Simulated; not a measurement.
# Elastic constants of MgBeNCl: input and output

These are results of an electronic-structure code, DFT PBEsol, scalar-relativistic, plane waves, PAW, not measurements.

It can be run as:
```bash
dft run input.yaml --threads 1 --pin off --backend cpu --events-out ev --progress --plain --runs-dir out  # memory cap (--max-ram) not shown
```

Input (bare energies are in eV):
```yaml
crystal:
  lattice:
    - [1.5216394231, 0.8785189305, 6.0600512095]
    - [-1.5216394231, 0.8785189305, 6.0600512095]
    - [0.0, -1.757037861, 6.0600512095]
  atoms:
    - { symbol: Mg, position: [0.771576103, 0.771576103, 0.771576103] }
    - { symbol: Be, position: [0.2025529843, 0.2025529843, 0.2025529843] }
    - { symbol: "N", position: [0.5125108999, 0.5125108999, 0.5125108999] }
    - { symbol: Cl, position: [0.0133600127, 0.0133600127, 0.0133600127] }
basis:
  ecutwfc: 420
kpoints:
  mp_grid: { grid: [9, 9, 9] }
hamiltonian:
  xc: pbesol
scf:
  occupations: { method: fixed }
output:
  forces: true
  stress: true
  eigenvalues: true
  polarization: {}
elastic:
  mode: relaxed_ion
  stencil: two_point
```

From the output:
```
--- Elastic constants: 3 strain directions × 2 members + reference (group order 6) ---
  dense FFT box of the reference and of every strained cell: 45×45×45
  strains applied: 11, 33, 23; error gains: componentwise 1.00 (the most a stress slope's error grows in a printed constant), spectral 1.41 (1 for all six strains in a standard setting)
  reference relaxed by the batch: 4 steps; max|allowed force component| 8.96e-4 eV/Å at the deck's positions, 2.97e-5 at the last accepted step, 2.96e-5 by the solve of record
  largest displacement 6.0e-5 Å; the constants are those of the deck's cell at these positions:
  atoms:
    - { symbol: Mg, position: [0.7715769312957331, 0.7715769312957331, 0.7715769312957331] }
    - { symbol: Be, position: [0.20254965965875113, 0.20254965965875113, 0.20254965965875113] }
    - { symbol: N, position: [0.5125130396925677, 0.5125130396925677, 0.5125130396925677] }
    - { symbol: Cl, position: [0.013360369252948184, 0.013360369252948184, 0.013360369252948184] }
  C = ∂σ_k/∂η_j (tension-positive GPa; Voigt order 11 22 33 23 13 12):
       258.046     64.474      3.244     -5.498     -0.000     -0.000
        64.474    258.046      3.244      5.498      0.000     -0.000
         3.200      3.200     49.201     -0.000     -0.000     -0.000
        -5.520      5.520      0.000     -0.847      0.000     -0.000
         0.000     -0.000      0.000      0.000     -0.847     -5.520
         0.000     -0.000      0.000      0.000     -5.498     96.786
  reference stress σ⁰ (GPa):      0.001      0.001      0.001      0.000      0.000     -0.000
  C* (energy form; C + prestress term) asymmetry max|C*_kj − C*_jk| = 4.402e-2 GPa — a small one proves nothing (zero by symmetry where the batch's group is 432, −43m or m−3m); a large one is finite-difference/SCF noise where every solve ...
  moduli (Voigt/Reuss/Hill, GPa): K = 78.57/38.84/58.70   G = 51.98/-2.98/24.50   E = 64.52   ν = 0.317
  mechanically stable: NO (min eigenvalue of sym C = -1.16 GPa)
  the cell is mechanically unstable, and its weakest contacts join parallel layers: if it is meant as a slab among its images, read the layer's verdict in place of the crystal's
  the layer in its plane, per area (N/m: the tensor there times 6.0601 Å, the cell's volume per area; the error gains are the tensor's), 1 along (0.500, 0.866, 0.000), 2 along (-0.866, 0.500, 0.000):
    C11 = 156.38   C22 = 156.38   C12 = 39.07   C66 = 58.65   C16 = 0.00   C26 = -0.00
  moduli of the layer (Voigt/Reuss/Hill, N/m): K = 97.72/97.72/97.72   G = 58.65/58.65/58.65   E = 146.62   ν = 0.250
  mechanically stable in its plane: yes (min eigenvalue of those constants = 58.65 N/m; a buckling out of the plane is not judged)
  e, the proper piezoelectric tensor (elastic.mode: relaxed_ion; C/m²; rows x y z; Voigt order 11 22 33 23 13 12):
      -0.00000    0.00000   -0.00000   -0.00000   -0.46370    0.28063
       0.28063   -0.28063   -0.00000   -0.46370   -0.00000    0.00000
      -0.24058   -0.24058   -1.46340    0.00000   -0.00000   -0.00000
  ±, each entry's uncertainty from the finite density of the strings (C/m²), an estimate: the size of the correction for it that the entry includes:
       0.00000    0.00000    0.00000    0.00000    0.00083    0.00054
       0.00054    0.00054    0.00000    0.00083    0.00000    0.00000
       0.00147    0.00147    0.01415    0.00000    0.00000    0.00000
  the group's symmetry takes up to 1.5e-6 C/m² out of the measured responses: error of the strings' finite density and of the mesh across them, as far as it breaks the symmetry (raise kpoints.mp_grid and any string_points); the largest step ...
  strain η (Voigt 11):  stress-route row diagonal C_11 = 258.05 GPa, energy-path curvature d²(F+E_count+ΔE)/dδ²/Ω₀ = 257.99 GPa
         δ    σ_11 (GPa) F (eV) n_scf n_hpsi n_pw
    -2.000e-3      -0.5200       -3445.8355404      10   59931    962   relax 6 steps, max|allowed force component| 4.26e-6 eV/Å
     2.000e-3       0.5122       -3445.8355345      10   60190    964   relax 6 steps, max|allowed force component| 5.63e-6 eV/Å
  strain η (Voigt 33):  stress-route row diagonal C_33 = 49.20 GPa, energy-path curvature d²(F+E_count+ΔE)/dδ²/Ω₀ = 49.16 GPa
         δ    σ_33 (GPa) F (eV) n_scf n_hpsi n_pw
    -2.000e-3      -0.0994       -3445.8356614      10   25004    961   relax 6 steps, max|allowed force component| 2.10e-5 eV/Å
     2.000e-3       0.0974       -3445.8356529      10   24627    965   relax 6 steps, max|allowed force component| 9.08e-7 eV/Å
  strain η (Voigt 23):  stress-route row diagonal C_44 = -0.85 GPa, energy-path curvature d²(F+E_count+ΔE)/dδ²/Ω₀ = -0.87 GPa
         δ    σ_23 (GPa) F (eV) n_scf n_hpsi n_pw
    -2.000e-3       0.0010       -3445.8356878      10   60188    963   relax 6 steps, max|allowed force component| 1.54e-5 eV/Å
     2.000e-3      -0.0024       -3445.8356908      10   60243    963   relax 6 steps, max|allowed force component| 1.26e-5 eV/Å
--- Formal polarisation (Berry phase): one branch of a lattice of values; only differences between neighbouring runs are physical ---
  axis mesh electronic ionic p = total spread (rad) least overlap resolved gap  δp at fixed H ≤   (phases in cycles; p mod 1; gap in eV; gap and δp judge the states as solved, not the mesh's step, its ...
  b1    9×9×9          -0.40080696    10.77695642    10.37614946      0.045970         0.9334        3.4688           2.7e-6
  b2    9×9×9          -0.40080696    10.77695642    10.37614946      0.045970         0.9334        3.4688           2.7e-6
  b3    9×9×9          -0.40080696    10.77695642    10.37614946      0.045970         0.9334        3.4688           2.7e-6
  quantum along a1:   0.12981155 e/Å² =   207.981025 µC/cm²
  quantum along a2:   0.12981155 e/Å² =   207.981025 µC/cm²
  quantum along a3:   0.12981155 e/Å² =   207.981025 µC/cm²
  P = ( -0.00000000,   0.00000000,   3.88099736) e/Å² = (   -0.000000,     0.000000,  6218.043285) µC/cm²  (mod the quanta)
```

This structure is a trial: an element of a database structure was replaced and the cell relaxed, so another structure or a mixture of phases may lie lower. The crystal is built of layers and no dispersion correction was added, so the binding between them is poorly described, and with it their spacing and whatever depends on it.

As the tensor has a negative eigenvalue, the Reuss and Hill moduli of a polycrystal, and E and ν formed from them, have no physical meaning here.

The PBEsol elastic-constant run behind this (4 atoms in its input) needed 16 min of wall time on one thread (processor not recorded). The program was a development build.
